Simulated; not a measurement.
**NiO2: the cell at several levels of theory**

The task here is to estimate one member of a computed series from the others.

Program: an electronic-structure code. PAW datasets, plane waves, zero pressure. No spin polarisation. The prototype was imposed, so other structures may be more stable.

## The cell

In-plane lattice: a = 2.678 Å, b = 2.678 Å, γ = 120.0°; thickness between the outer nuclei 2.18 Å. Around Ni lie 6 O at 1.89 Å; around O lie 3 Ni at 1.89 Å.

As a file:

```
Ni O
1.0
     2.67764    0.00000    0.00000
    -1.33882    2.31890    0.00000
     0.00000    0.00000   18.00000
Ni O
1 2
Direct
  0.00000 0.00000 0.50000
  0.33333 0.66667 0.56045
  0.66667 0.33333 0.43955
```
Two periodic directions, a and b.

Set-up of the first run:

Contents of input.yaml:

```yaml
crystal:
  lattice:
    - [2.67763862, 0.0, 0.0]
    - [-1.33881931, 2.3189030671, 0.0]
    - [0.0, 0.0, 18.0]
  atoms:
    - { symbol: Ni, position: [0.0, 0.0, 0.5] }
    - { symbol: O, position: [0.3333333333, 0.6666666667, 0.5604459109] }
    - { symbol: O, position: [0.6666666667, 0.3333333333, 0.4395540891] }
  periodic: [true, true, false]
kpoints:
  mp_grid: { grid: [12, 12, 1] }
hamiltonian:
  xc: pbe
scf:
  occupations: { method: fermi_dirac, width: 0.02 }
relax:
  f_tol: 0.005
  cell: {}
output:
  write_density: true
  write_potential: true
  elf: true
  volumetric_format: npy
```

Steps of the session up to this table: Relaxation with PBE; r2SCAN: cell and atoms; PBEsol: cell and atoms; Relaxing with LDA; HSE06: cell and atoms.

One of the session's tables, all rows but one given; the rest of the session is left out.

It belongs to the step «The cells side by side». 

```
 level  a (Å)  area (Å²/atom)
   PBE      ?               ?
r2SCAN  2.774           2.221
PBEsol  2.783           2.237
   LDA  2.757           2.194
 HSE06  2.759           2.198
```

Q: Estimate the row for PBE from the others.

**Answer.** a (Å): 2.820; area (Å²/atom): 2.296. In the column «a (Å)» it is the highest.

LDA gives the smallest cell and PBE the largest; they differ by 4.7 % in area, a mean of 2.3 % in length. The meshes differ: PBE 12×12×1, r2SCAN 12×12×1, PBEsol 12×12×1, LDA 12×12×1, HSE06 6×6×1.

To keep in mind: Warnings in the runs' records: band table not solved further, xc potential rough in thin density, slab cell height set.

Wall times with 3 atoms in the input: PBEsol relaxation, 12 s; r2SCAN relaxation, 13 s; LDA relaxation, 13 s; PBE relaxation, 19 s; HSE06 relaxation, 67 s. They ran on one NVIDIA H100 GPU, with 2 threads of AMD EPYC 7R13 (Zen 3). This isn't a like-for-like benchmark. The hosts were shared, so the times are rough. The program was a development build.
